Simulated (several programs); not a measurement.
# What each method gives for RbH (rocksalt)

RbH in the rocksalt structure, relaxed with r2SCAN in the unnamed code, was computed with several methods. The symmetry is Fm-3m (No. 225, cubic); a = 6.004 Å in the conventional setting, 27.06 Å³ an atom. Around Rb lie 6 H at 3.00 Å; around H lie 6 Rb at 3.00 Å. (Simulation; spin polarisation is off.)

```yaml
crystal:
  lattice:
    - [0.00000, 3.00212, 3.00212]
    - [3.00212, 0.00000, 3.00212]
    - [3.00212, 3.00212, 0.00000]
  atoms:
    - { symbol: Rb, position: [0.00000, 0.00000, 0.00000] }
    - { symbol: H, position: [0.50000, 0.50000, 0.50000] }
```

Gaps and times are for a single point on this cell; volume and bulk modulus come from each method's own relaxation or energy curve at fixed shape. Times are rough, from shared hosts (Arm Neoverse V1; NVIDIA H100 80GB HBM3), and each method has its own mesh and cell size. A star marks a curve whose lowest point is an end point. PM6 (MOPAC), PM7 (MOPAC), GFN1-xTB (tblite), GFN2-xTB (tblite) treat a cluster of cells at its zone centre, which samples few k points: where these miss a band edge, the gap comes out too large for that reason alone. Gaps from k meshes are read at a limited set of points (mesh, symmetry points, PBE's band edges), so each method's own least gap may be somewhat smaller. xTB and the PM methods were fitted mostly to molecules, and can miss a solid's gap by electronvolts. Minimal bases can be far off for gaps. Times of the plane-wave ladder aren't listed, since it ran on unlike processors and cards. GLLB-SC's gap includes the derivative discontinuity. G0W0 is at finite bands, cutoff and mesh. d marks a direct gap, i an indirect one (no mark: not told apart), a dash a value that wasn't computed or didn't pass its checks.

```json
{"method": "light PBE (260 eV and a coarse mesh)", "kind": "light plane-wave", "gap (eV)": "2.90 d", "own volume (Å³/atom)": "–", "bulk modulus (GPa)": "–", "atoms computed": "2", "processor time": "0.54 s"}
{"method": "PM7 (MOPAC)", "kind": "semi-empirical", "gap (eV)": "7.31", "own volume (Å³/atom)": "–", "bulk modulus (GPa)": "–", "atoms computed": "cluster", "processor time": "–"}
{"method": "PM6 (MOPAC)", "kind": "semi-empirical", "gap (eV)": "6.76", "own volume (Å³/atom)": "–", "bulk modulus (GPa)": "–", "atoms computed": "cluster", "processor time": "–"}
{"method": "PBE", "kind": "semilocal", "gap (eV)": "2.91 d", "own volume (Å³/atom)": "27.64", "bulk modulus (GPa)": "11", "atoms computed": "2", "processor time": "–"}
{"method": "GFN1-xTB (tblite)", "kind": "tight binding", "gap (eV)": "5.56", "own volume (Å³/atom)": "–", "bulk modulus (GPa)": "–", "atoms computed": "cluster", "processor time": "–"}
{"method": "GFN2-xTB (tblite)", "kind": "tight binding", "gap (eV)": "5.69", "own volume (Å³/atom)": "–", "bulk modulus (GPa)": "–", "atoms computed": "cluster", "processor time": "–"}
{"method": "r2SCAN", "kind": "semilocal", "gap (eV)": "3.32 d", "own volume (Å³/atom)": "27.06", "bulk modulus (GPa)": "12", "atoms computed": "2", "processor time": "–"}
{"method": "GLLB-SC (GPAW)", "kind": "model potential", "gap (eV)": "6.79", "own volume (Å³/atom)": "–", "bulk modulus (GPa)": "–", "atoms computed": "2", "processor time": "–"}
{"method": "PBE/SZV (CP2K)", "kind": "small basis", "gap (eV)": "0.50 d", "own volume (Å³/atom)": "29.65*", "bulk modulus (GPa)": "16*", "atoms computed": "2", "processor time": "–"}
{"method": "PBE/single zeta (GPAW)", "kind": "small basis", "gap (eV)": "3.45 d", "own volume (Å³/atom)": "–", "bulk modulus (GPa)": "–", "atoms computed": "2", "processor time": "–"}
{"method": "PBE/DZVP (CP2K)", "kind": "small basis", "gap (eV)": "2.61 d", "own volume (Å³/atom)": "26.15", "bulk modulus (GPa)": "15", "atoms computed": "2", "processor time": "–"}
{"method": "G0W0@r2SCAN (260 eV screening cutoff)", "kind": "many-body", "gap (eV)": "5.43", "own volume (Å³/atom)": "–", "bulk modulus (GPa)": "–", "atoms computed": "2", "processor time": "–"}
{"method": "G0W0@PBE (210 eV screening cutoff)", "kind": "many-body", "gap (eV)": "5.06", "own volume (Å³/atom)": "–", "bulk modulus (GPa)": "–", "atoms computed": "2", "processor time": "–"}
```

Against r2SCAN (3.32 eV) and with closed or daggered gaps left aside, the nearest gap at the points sampled is that of PBE/single zeta (GPAW) (+0.13 eV) and the farthest that of PM7 (MOPAC) (+3.99 eV). r2SCAN is only a yardstick of convenience: semilocal gaps usually lie below measured ones, which GLLB-SC and hybrids aim to mend.

Volumes against r2SCAN's: PBE +2.2 %, PBE/DZVP (CP2K) -3.3 %.
